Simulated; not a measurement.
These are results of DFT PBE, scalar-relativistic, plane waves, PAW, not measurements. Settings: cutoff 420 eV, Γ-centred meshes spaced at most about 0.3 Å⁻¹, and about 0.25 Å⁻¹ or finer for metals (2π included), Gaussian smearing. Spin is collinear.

Each guess is relaxed in cell and atoms at zero pressure, on a coarse mesh first where it starts far from rest and then on a converged one. The steps can't lower the symmetry of the start, but it can rise. Energies are static (0 K, no zero-point motion).

Two unrelaxed guesses for NiPt₄:

A. (collinear spin from parallel moments)

```yaml
crystal:
  lattice:
    - [-3.08743, 3.08743, 1.95266]
    - [3.08743, -3.08743, 1.95266]
    - [3.08743, 3.08743, -1.95266]
  atoms:
    - { symbol: Ni, position: [0.50000, 0.50000, 0.00000] }
    - { symbol: Pt, position: [0.10000, 0.70000, 0.80000] }
    - { symbol: Pt, position: [0.90000, 0.30000, 0.20000] }
    - { symbol: Pt, position: [0.70000, 0.90000, 0.60000] }
    - { symbol: Pt, position: [0.30000, 0.10000, 0.40000] }
```

B. (collinear spin from parallel moments)

```yaml
crystal:
  lattice:
    - [2.79616, 0.00000, 0.00000]
    - [-1.39808, 2.42155, 0.00000]
    - [0.00000, 0.00000, 21.99165]
  atoms:
    - { symbol: Ni, position: [0.33333, 0.66667, 0.25000] }
    - { symbol: Ni, position: [0.66667, 0.33333, 0.75000] }
    - { symbol: Pt, position: [0.33333, 0.66667, 0.85000] }
    - { symbol: Pt, position: [0.33333, 0.66667, 0.05000] }
    - { symbol: Pt, position: [0.33333, 0.66667, 0.45000] }
    - { symbol: Pt, position: [0.33333, 0.66667, 0.65000] }
    - { symbol: Pt, position: [0.66667, 0.33333, 0.95000] }
    - { symbol: Pt, position: [0.66667, 0.33333, 0.15000] }
    - { symbol: Pt, position: [0.66667, 0.33333, 0.35000] }
    - { symbol: Pt, position: [0.66667, 0.33333, 0.55000] }
```

Question: Which guess leads to the lower structure, and by how much?

Answer: A ends lower, by 61 meV/atom. A: I4/m at 14.9 Å³/atom → I4/m at 14.8 Å³/atom; B: P6_3/mmc at 14.9 Å³/atom → P6_3/mmc at 14.9 Å³/atom. Counting all near atoms (those within 1.25 times the shortest distance at each site), the end of A and the end of B both have Ni 12, Pt 12. End of A. Conventional cell: a = 6.159 Å, c = 3.908 Å. Ni has 12 Pt at 2.74–2.76 Å; Pt has 9 Pt at 2.72–2.80 Å and 3 Ni at 2.74–2.76 Å. End of B. Conventional cell: a = 2.747 Å, c = 22.877 Å. Around Ni lie 6 Pt at 2.63 Å and 6 Ni at 2.75 Å; around Pt on its first site lie 12 Pt at 2.75–2.89 Å; Pt on its second site has 3 Ni at 2.63 Å and 9 Pt at 2.75–2.89 Å.

Ends held by symmetry can be saddle points. These runs have no spin–orbit coupling, which can matter for Pt. The magnetic state reached may not be the lowest. Some structure types and database cells were kept out of the candidates from the start, so a known form may be missing.
